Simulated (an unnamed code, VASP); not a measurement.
Li4F: VASP beside the unnamed code

Contents of INCAR:

```
SYSTEM = Li4F
PREC     = Accurate       ! precision mode
ENCUT    = 600            ! plane-wave cutoff, eV
EDIFF    = 1E-6           ! SCF threshold, eV
ISMEAR   = 0              ! smearing method
SIGMA    = 0.1            ! smearing width, eV
LREAL    = .False.        ! projectors in reciprocal space
LASPH    = .True.         ! aspherical terms in the spheres
NELM     = 80             ! most SCF steps
ALGO     = Normal         ! electronic algorithm
ISIF     = 3              ! what is computed and relaxed
LWAVE    = .False.        ! write WAVECAR
LCHARG   = .False.        ! write CHGCAR
GGA      = PE             ! functional
IBRION   = 2              ! ionic algorithm
NSW      = 90             ! ionic steps
EDIFFG   = -0.04          ! ionic threshold
```

The input KPOINTS:

```
Automatic mesh
0
Gamma
  6 6 6
  0 0 0
```

Contents of POSCAR:

```
Li4F
1.0
    2.4381998300      1.4076953300      3.2955110700
   -2.4381998300      1.4076953300      3.2955110700
    0.0000000000     -2.8153906500      3.2955110700
Li F
4 1
Direct
    0.5000000000      0.5000000000      0.0000000000
    0.0000000000      0.5000000000      0.5000000000
    0.5000000000      0.0000000000      0.5000000000
    0.5000000000      0.5000000000      0.5000000000
    0.0000000000      0.0000000000      0.0000000000
```

Input for the unnamed code:

```yaml
crystal:
  lattice:
    - [2.43819983, 1.40769533, 3.29551107]
    - [-2.43819983, 1.40769533, 3.29551107]
    - [0.0, -2.81539065, 3.29551107]
  atoms:
    - { symbol: Li, position: [0.5, 0.5, 0.0] }
    - { symbol: Li, position: [0.0, 0.5, 0.5] }
    - { symbol: Li, position: [0.5, 0.0, 0.5] }
    - { symbol: Li, position: [0.5, 0.5, 0.5] }
    - { symbol: F, position: [0.0, 0.0, 0.0] }
basis:
  ecutwfc: 420
kpoints:
  mp_grid: { grid: [6, 6, 6] }
hamiltonian:
  xc: pbe
scf:
  occupations: { method: gaussian, width: 0.1 }
  lower_state_search: "off"
output:
  forces: true
  stress: true
  eigenvalues: true
relax:
  adjacent_minimum: "off"
  f_tol: 0.04
  max_steps: 70
  cell: { stress_tol: 0.4 }
```

Alike in both runs: task relaxation of cell and atoms; functional PBE; k mesh 6 × 6 × 6; occupations gaussian, width 0.1 eV; no spin polarisation.

```csv
,VASP,unnamed code
version,VASP 6.6.1,unnamed code
potentials or method,"VASP PAW PBE potentials, release 64 (Li_sv, F)","scalar-relativistic, plane waves, PAW"
plane-wave cutoff (eV),600,420
valence electrons in the cell,19,19
```

```tsv
	VASP	unnamed code	unnamed code less VASP
gap on the k mesh at the Fermi level, each at its own relaxed structure (eV)	none	none	-
relaxed volume (Å³/atom)	20.19	24.38	+4.190
relaxed cell length with the largest relative difference (Å)	5.191	6.075	+0.8833
energy change over the relaxation (meV/atom)	-322	-454	-132.2
```

A gap of «none» marks a metal or a gap that the smearing closes. One of these differences is far larger than is usual between the two programs; its cause wasn't traced.

Caveats: the cutoff is under 1.25 times the usual one of these potentials, so pressure, stress and relaxed cells hold a basis-set (Pulay) error (VASP); the volume moved by over 15 % (VASP); an odd number of electrons without spin polarisation forces a metal; a magnetic or distorted state may lie lower.

Time and hardware:

|  | VASP | unnamed code |
| --- | --- | --- |
| wall time | not given | 54 s |
| run on | 1 core | 1 thread |
| processor | Intel Xeon Platinum 8259CL (Skylake/Cascade Lake) | Arm Neoverse V1 |
| launch command | `mpirun -np 1 vasp_std > vasp.out` | `dft run input.yaml --threads 1 --pin off --max-ram 2560MiB --backend cpu --events-out ev --progress --plain --runs-dir out` |

Each time is that of a single run on a host shared with other jobs, which can slow it. The unnamed code's time covers its whole relaxation, of 18 steps. The unnamed code was a development build.
